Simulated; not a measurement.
Method: DFT PBE, scalar-relativistic, plane waves, PAW. Settings: cutoff 420 eV, Γ-centred meshes spaced at most about 0.3 Å⁻¹, and about 0.25 Å⁻¹ or finer for metals (2π included), Gaussian smearing. No spin polarisation.

Temperature and zero-point effects are left out.

Compare these two cells of TaF, each relaxed at this level.

1.

```cif
data_structure
_symmetry_space_group_name_H-M 'R-3m:H'
_symmetry_Int_Tables_number 166
_cell_length_a 2.8904
_cell_length_b 2.8904
_cell_length_c 26.1209
_cell_angle_alpha 90.000
_cell_angle_beta 90.000
_cell_angle_gamma 120.000
_cell_volume 188.99
loop_
_atom_site_label
_atom_site_type_symbol
_atom_site_symmetry_multiplicity
_atom_site_Wyckoff_symbol
_atom_site_fract_x
_atom_site_fract_y
_atom_site_fract_z
_atom_site_occupancy
Ta1 Ta 6 c 0.00000 0.00000 0.78441 1
F1 F 6 c 0.66667 0.33333 0.72783 1
```

2.

```cif
data_structure
_symmetry_space_group_name_H-M 'R-3m:H'
_symmetry_Int_Tables_number 166
_cell_length_a 2.8903
_cell_length_b 2.8903
_cell_length_c 26.2890
_cell_angle_alpha 90.000
_cell_angle_beta 90.000
_cell_angle_gamma 120.000
_cell_volume 190.19
loop_
_atom_site_label
_atom_site_type_symbol
_atom_site_symmetry_multiplicity
_atom_site_Wyckoff_symbol
_atom_site_fract_x
_atom_site_fract_y
_atom_site_fract_z
_atom_site_occupancy
Ta1 Ta 6 c 0.33333 0.66667 0.78472 1
F1 F 6 c 0.66667 0.33333 0.72850 1
```

Task: Which form is favoured at zero pressure, and by what margin per atom?

Result: They are level within the accuracy (under 1 meV/atom apart). Cell 1 has space group R-3m (No. 166), 15.7 Å³/atom and no gap on its mesh; cell 2 has space group R-3m (No. 166), 15.8 Å³/atom and no gap. In cell 1, around Ta lie 3 F at 2.23 Å and 9 Ta at 2.89–3.05 Å; F is surrounded by 3 Ta at 2.23 Å. In cell 2, Ta has 3 F at 2.23 Å and 9 Ta at 2.89–3.05 Å; around F lie 3 Ta at 2.23 Å. Both come from invented guesses. The lowest form computed isn't among them: it has space group C2/m (No. 12), 15.9 Å³/atom and lies 92 meV/atom below the best shown.

The k mesh leaves some 4 meV/atom of noise in the energy of each metallic cell. Spin–orbit coupling, which can matter for Ta, is left out. Cells relaxed within their symmetry can be saddle points. Some candidate types were left out of the draw beforehand, so a known form may be missing.
